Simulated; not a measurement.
The cell is Zn2CdO3, ordered on the rocksalt lattice (I4/mmm) with 6 atoms a cell; cell and atoms were relaxed with r2SCAN. It is tetragonal, I4/mmm (No. 139); a = 3.166 Å, c = 13.137 Å in the conventional setting, 10.97 Å³ an atom. Around Cd lie 6 O at 2.24–2.30 Å; around O lie 5 Zn at 2.03–2.24 Å and 1 Cd at 2.30 Å; around Zn lie 6 O at 2.03–2.24 Å; around O lie 4 Cd at 2.24 Å and 2 Zn at 2.24 Å.

```xyz
6
Lattice="-1.5830 1.5830 6.5686 1.5830 -1.5830 6.5686 1.5830 1.5830 -6.5686" Properties=species:S:1:pos:R:3 pbc="T T T"
Cd    0.0000    0.0000    0.0000
O     0.0000    0.0000   10.8405
Zn    0.0000    0.0000    4.3255
O     0.0000    0.0000    2.2968
Zn    0.0000    0.0000    8.8117
O     0.0000    0.0000    6.5686
```

3 runs of the program on this cell differ in the functional (and in the settings that go with it). Levels are in eV from each run's valence top; v1 is the last filled band, c1 the first empty one.

Run A, mean stress +0.4 GPa (compression positive):
```tsv
point	v2	v1	c1	c2
Γ	-1.52	-1.52	1.45	6.27
X	-2.78	-2.47	5.54	7.25
P	-2.86	-2.47	5.79	6.48
N	-0.32	0.00	6.15	6.99
M	-1.54	-1.54	4.01	4.25
S	-0.62	-0.01	6.16	6.53
```

Run B, mean stress +6.7 GPa (compression positive):
```tsv
point	v2	v1	c1	c2
Γ	-1.53	-1.53	-0.04	4.45
X	-2.60	-2.33	3.67	5.28
P	-2.69	-2.32	3.91	4.58
N	-0.25	0.00	4.56	5.30
M	-1.53	-1.53	2.58	2.72
S	-0.57	-0.01	4.55	4.93
```

Run C, mean stress 0.0 GPa (compression positive):
```tsv
point	v2	v1	c1	c2
Γ	-1.57	-1.57	0.51	5.08
X	-2.59	-2.31	4.38	6.00
P	-2.69	-2.29	4.60	5.32
N	-0.26	0.00	5.22	5.95
M	-1.57	-1.57	3.05	3.24
S	-0.57	-0.01	5.19	5.59
```

Problem. Match the runs to PBE, r2SCAN, HSE06.

Solution. A is HSE06, B is PBE, C is r2SCAN. In order of the gap: PBE none (overlap 0.04), r2SCAN 0.51, HSE06 1.45 eV. The stress vanishes for r2SCAN, which relaxed the cell.

All values are calculated for a non-magnetic cell, which may be hypothetical.

Spin-orbit coupling is left out.

The program warns that its thresholds are loose for a hybrid's stress.

Gaps or overlaps of about a tenth of an eV are at the limit of these meshes: between the points read a gap can be smaller or closed.

Wall-clock times with 6 atoms in the input: PBE band structure, 9.6 s on 2 threads; r2SCAN single point, 18 s on 2 threads; r2SCAN relaxation, 47 s on 2 threads; PBE relaxation, 80 s on 2 threads; HSE06 single point, 91 s on one NVIDIA H100 GPU, with 2 threads. They ran on 2 threads of AMD EPYC 7R13 (Zen 3), plus one NVIDIA H100 GPU for one of the runs. The times give a sense of scale, and aren't a controlled comparison. The hosts were shared, so the times are rough. The program was a development build.
